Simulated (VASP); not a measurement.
Wanted: the native input for a VASP 6.6.1 run.

```yaml
Task: relaxation of the atoms
Functional: PBE
Potentials_or_basis: VASP PAW PBE potentials, release 64 (Si, Ni, H)
Cutoff: 520 eV
k_mesh: 10 × 10 × 1
Occupations: methfessel-paxton, width 0.1 eV
Spin: no spin polarisation
Dipole_correction: yes
Further_INCAR_settings: ALGO = Normal; EDIFF = 1e-06; IBRION = 2; EDIFFG = -0.02; NSW = 90
```

The structure of Si12Ni2H (an interface model) lies in POSCAR:

```
Si12Ni2H
1.0
    3.8668983000      0.0000000000      0.0000000000
   -1.9334491000      3.3488322000      0.0000000000
    0.0000000000      0.0000000000     29.9752887400
Si Ni H
12 2 1
Direct
    0.0000000000      0.0000000000      0.2502061000
    0.6666670000      0.3333330000      0.2765388200
    0.6666670000      0.3333330000      0.3555369900
    0.3333330000      0.6666670000      0.3818697100
    0.3333330000      0.6666670000      0.4608678800
    0.0000000000      0.0000000000      0.4872006000
    0.0000000000      0.0000000000      0.5661954100
    0.6666670000      0.3333330000      0.5925281400
    0.0000000000      1.0000000000      0.6442374000
    0.3333340000      0.6666660000      0.6961055500
    0.6666670000      0.3333330000      0.7479703400
    0.0000000000      1.0000000000      0.7998351200
    0.6666670000      0.3333330000      0.6701697900
    0.3333340000      0.6666660000      0.7738993600
    0.0000000000      0.0000000000      0.2001648800
```

The cell was built by a generator and needn't be a form met in nature.

One way to write it, as run:

INCAR

```
SYSTEM = Si12Ni2H
PREC = Accurate
ENCUT = 520
EDIFF = 1E-6
ISMEAR = 1
SIGMA = 0.1
LREAL = .FALSE.
LASPH = .TRUE.
NELM = 120
ALGO = Normal
ISIF = 2
LWAVE = .FALSE.
LCHARG = .FALSE.
LDIPOL = .TRUE.
IDIPOL = 3
DIPOL = 0.5 0.5 0.527
GGA = PE
IBRION = 2
NSW = 90
EDIFFG = -0.02
KPAR = 4
```

KPOINTS

```
regular mesh
0
G
  10 10 1
  0 0 0
```

Potentials or basis: VASP PAW PBE potentials, release 64 (Si, Ni, H).

The run is started by

```sh
$ cat potpaw_PBE.64/Si/POTCAR potpaw_PBE.64/Ni/POTCAR potpaw_PBE.64/H/POTCAR > POTCAR
$ mpirun -np 4 vasp_std > vasp.out
```

It gave:

| Item | Value |
| --- | --- |
| Energy gained by relaxing | 20.5 meV/atom |
| Ionic steps | 27 |
| Largest force after relaxing | 0.017 eV/Å |
| Band gap on the k mesh | none (metal or under the smearing width) |

It took 24 min on 4 MPI ranks on Intel(R) Xeon(R) 6975P-C (Granite Rapids), with other jobs on the host, peak memory 0.65 GiB a rank.
